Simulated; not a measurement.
Method: DFT PBE, scalar-relativistic, plane waves, PAW. Settings: cutoff 420 eV, Γ-centred meshes spaced at most about 0.3 Å⁻¹, and about 0.25 Å⁻¹ or finer for metals (2π included), Gaussian smearing. No spin polarisation.

Each guess is relaxed in cell and atoms at zero pressure, on a coarse mesh first where it starts far from rest and then on a converged one. The steps can't lower the symmetry of the start, but it can rise. Energies are static (0 K, no zero-point motion).

Two unrelaxed guesses for La4TaO:

A.

```xyz
6
Lattice="4.1519 0.0000 0.0000 0.0000 4.1519 0.0000 0.0000 0.0000 7.1072" Properties=species:S:1:pos:R:3 pbc="T T T"
La    2.0760    2.0760    5.5949
La    2.0760    2.0760    1.5123
La    2.0760    0.0000    3.5536
La    0.0000    2.0760    3.5536
Ta    2.0760    2.0760    3.5536
O     0.0000    0.0000    0.0000
```

B.

```xyz
6
Lattice="0.0000 4.1818 4.1818 4.1818 0.0000 4.1818 4.1818 4.1818 0.0000" Properties=species:S:1:pos:R:3 pbc="T T T"
La    5.2273    5.2273    5.2273
La    3.1363    5.2273    3.1363
La    5.2273    3.1363    3.1363
La    3.1363    3.1363    5.2273
Ta    2.0909    2.0909    2.0909
O     0.0000    0.0000    0.0000
```

Task: Do they relax into the same structure? If not, which is lower?

Result: No. B ends lower, by 63 meV/atom. A: P4/mmm at 20.4 Å³/atom → P4/mmm at 45.2 Å³/atom; B: F-43m at 24.4 Å³/atom → F-43m at 28.1 Å³/atom. Counting La or Ta atoms around O (for each partner element, those within 1.25 times its shortest distance or 1.15 times the sum of covalent radii, where it is the nearest in units of that sum or under 1.3; the shortest distance is added where it is long for a bond), the end of A has O 8 from 4.2 Å and the end of B has O 12 from 3.6 Å. End of A. Conventional cell: a = 5.397 Å, c = 9.321 Å. La on a site of symmetry 4mm has 1 Ta at 2.98 Å, 1 La at 3.37 Å, 4 La at 4.02 Å and 4 O at 4.17 Å; around Ta lie 4 La at 2.70 Å and 2 La at 2.98 Å; O has 8 La at 4.17 Å (long contacts); 1 more site not described. End of B. Conventional cell: a = 8.769 Å. Around La lie 6 La at 3.06–3.14 Å, 3 Ta at 3.63 Å and 3 O at 3.64 Å; around Ta lie 12 La at 3.63 Å and 4 O at 3.80 Å; O has 12 La at 3.64 Å and 4 Ta at 3.80 Å.

Ends held by symmetry can be saddle points. Neither end is the lowest form computed: that has space group P-3m1 (No. 164) and lies 1.25 eV/atom below the better end. Even the lowest of the cells shown lies +0.92 eV/atom against the elements. Spin–orbit coupling, which can matter for Ta, is left out. A magnetic state wasn't ruled out in cells without spin, among them F-43m, P4/mmm. Some types were kept out of the candidates beforehand, so the set may lack a known form.
